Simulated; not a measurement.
Geometry optimisation: input, command and trajectory.

```yaml
crystal:
  lattice:
    - [0.0, 3.2669645562, 3.2669645562]
    - [3.2669645562, 0.0, 3.2669645562]
    - [3.2669645562, 3.2669645562, 0.0]
  atoms:
    - { symbol: As, position: [0.0, 0.0, 0.0] }
    - { symbol: Ir, position: [0.5, 0.5, 0.5] }
    - { symbol: Ir, position: [0.25, 0.25, 0.25] }
    - { symbol: Ir, position: [0.75, 0.75, 0.75] }
basis:
  ecutwfc: 420
kpoints:
  mp_grid: { grid: [4, 4, 4] }
hamiltonian:
  xc: pbe
scf:
  occupations: { method: gaussian, width: 0.1 }
  lower_state_search: "off"
output:
  forces: true
  stress: true
  eigenvalues: true
relax:
  adjacent_minimum: "off"
  f_tol: 0.04
  max_steps: 70
  cell: { stress_tol: 0.4 }
```

```bash
dft run input.yaml --threads 1 --pin off --max-ram 2560MiB --backend cpu --events-out ev --progress --plain --runs-dir out
```

Method: DFT PBE, scalar-relativistic, plane waves, PAW.

Of 5 frames 5 are shown, positions in Å and forces in eV/Å; the SCF threshold varies from step to step. Steps run on the plane waves of an earlier cell, with a Pulay correction in the pressure. The basis is chosen afresh for the last frame, the zero of the energies, and at times for earlier ones too; energy and pressure step there, also at an unchanged geometry.

```xyz
4
Lattice="0.0000 3.2670 3.2670 3.2670 0.0000 3.2670 3.2670 3.2670 0.0000" Properties=species:S:1:pos:R:3:forces:R:3 pbc="T T T" step=1 free_energy_over_end_meV_per_atom=186.78 pressure_GPa=-23.35
As    0.0000    0.0000    0.0000    0.0000    0.0000    0.0000
Ir    3.2670    3.2670    3.2670    0.0000    0.0000    0.0000
Ir    1.6335    1.6335    1.6335    0.0000    0.0000    0.0000
Ir    4.9004    4.9004    4.9004    0.0000    0.0000    0.0000
4
Lattice="0.0000 3.1077 3.1077 3.1077 0.0000 3.1077 3.1077 3.1077 0.0000" Properties=species:S:1:pos:R:3:forces:R:3 pbc="T T T" step=2 free_energy_over_end_meV_per_atom=0.85 pressure_GPa=3.28
As    0.0000    0.0000    0.0000    0.0000    0.0000    0.0000
Ir    3.1077    3.1077    3.1077    0.0000    0.0000    0.0000
Ir    1.5538    1.5538    1.5538    0.0000    0.0000    0.0000
Ir    4.6616    4.6616    4.6616    0.0000    0.0000    0.0000
4
Lattice="0.0000 3.1257 3.1257 3.1257 0.0000 3.1257 3.1257 3.1257 0.0000" Properties=species:S:1:pos:R:3:forces:R:3 pbc="T T T" step=3 free_energy_over_end_meV_per_atom=-0.81 pressure_GPa=-1.07
As    0.0000    0.0000    0.0000    0.0000    0.0000    0.0000
Ir    3.1257    3.1257    3.1257    0.0000    0.0000    0.0000
Ir    1.5628    1.5628    1.5628    0.0000    0.0000    0.0000
Ir    4.6885    4.6885    4.6885    0.0000    0.0000    0.0000
4
Lattice="0.0000 3.1211 3.1211 3.1211 0.0000 3.1211 3.1211 3.1211 0.0000" Properties=species:S:1:pos:R:3:forces:R:3 pbc="T T T" step=4 free_energy_over_end_meV_per_atom=-1.05 pressure_GPa=-0.01
As    0.0000    0.0000    0.0000    0.0000    0.0000    0.0000
Ir    3.1211    3.1211    3.1211    0.0000    0.0000    0.0000
Ir    1.5606    1.5606    1.5606    0.0000    0.0000    0.0000
Ir    4.6817    4.6817    4.6817    0.0000    0.0000    0.0000
4
Lattice="0.0000 3.1211 3.1211 3.1211 0.0000 3.1211 3.1211 3.1211 0.0000" Properties=species:S:1:pos:R:3:forces:R:3 pbc="T T T" step=5 free_energy_over_end_meV_per_atom=0.00 pressure_GPa=0.03
As    0.0000    0.0000    0.0000    0.0000    0.0000    0.0000
Ir    3.1211    3.1211    3.1211    0.0000    0.0000    0.0000
Ir    1.5606    1.5606    1.5606    0.0000    0.0000    0.0000
Ir    4.6817    4.6817    4.6817    0.0000    0.0000    0.0000
```

The start puts this composition into another compound's structure type, which needn't suit it. At the end the space group is Fm-3m (tolerance 0.05 Å).

Time: 6.3 s on 1 thread of Arm Neoverse V2, with other jobs on the host, peak memory 0.33 GiB.

The k mesh is coarse. Spin–orbit coupling is left out, which can shift energies with elements as heavy as these.